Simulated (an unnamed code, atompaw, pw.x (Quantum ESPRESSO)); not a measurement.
**Sb (Z = 51): does the PAW (atompaw) potential hold in the solid?**

atompaw 4.2.0.5 input, output lines left out:

```
Sb 51
GGA-PBE scalarrelativistic loggrid 1500 logderivrange -3 5 201
5 5 4 0 0 0
5 1 3
0 0 0
c
c
c
c
v
c
c
c
v
c
c
2
2.60 2.10 2.35 1.30
y
0.55
n
y
0.4
n
y
-0.05
y
1.1
n
custom rrkj vanderbiltortho besselshape
bessel
2.60
2.60
2.60
2.60
2.55
2.55
```

Atomic tests: cutoffs needed: 8 Ry and 10 Ry (the cutoffs (Ry, on a coarse ladder) from which the occupation-weighted sum of valence levels, in a spherical-Bessel basis at the reference potential, stays within 10 and 1 mRy of its value at 400 Ry); ghost test: no extra level below or beside the all-electron valence levels (s, p, d, f tested) (spherical-Bessel basis up to 400 Ry, 20 bohr box); lowest eigenvalue of the overlap operator: 0.37 (s channel).

Crystal test: fcc Sb in pw.x 7.5, no spin, 12³ k-points, Fermi–Dirac smearing 0.01 Ry, cutoffs 40/400 Ry. The reference is all-electron LAPW (unnamed code) with the same functional, mesh and smearing; V0 and B0 come from Birch–Murnaghan fits to the pressures at five volumes. Errors are pseudo minus all-electron; Δ is the rms difference of the E(V) curves that follow from these fits, minima aligned, over ±6 % about the mean V0. Mesh and smearing are coarse, so the numbers serve the comparison and aren't converged zero-temperature values; the lattice is a test structure that the element need not adopt.

```json
{"V (Å³/atom)": "26.216", "P all-electron (GPa)": "3.31", "P pseudo (GPa)": "4.21"}
{"V (Å³/atom)": "26.906", "P all-electron (GPa)": "1.55", "P pseudo (GPa)": "2.31"}
{"V (Å³/atom)": "27.596", "P all-electron (GPa)": "-0.00", "P pseudo (GPa)": "0.66"}
{"V (Å³/atom)": "28.286", "P all-electron (GPa)": "-1.35", "P pseudo (GPa)": "-0.79"}
{"V (Å³/atom)": "28.976", "P all-electron (GPa)": "-2.54", "P pseudo (GPa)": "-2.05"}
```

All-electron: a0 = 4.797 Å (V0 = 27.60 Å³/atom), B0 = 57.8 GPa.

Pseudopotential: mean pressure error (GPa): +0.67; a0 (Å): 4.814; a0 error (%): +0.36; B0 error (%): +1.8; Δ (meV/atom): 3.9.

At the middle volume, how do free energy and pressure move when the wave cutoff is lowered (ecutrho held at 400 Ry)?

| cutoff (Ry) | shift of F (meV/atom) | shift of P (GPa) |
| --- | --- | --- |
| 18 | +1.5 | -0.01 |
| 24 | +0.5 | +0.00 |
| 32 | +0.1 | -0.00 |

The run at the middle volume (72 k-points, 6 iterations) took about 5.8 s on one core of a shared host (AMD EPYC 9R45 96-Core Processor, 96 threads, 376 GiB, load 48).
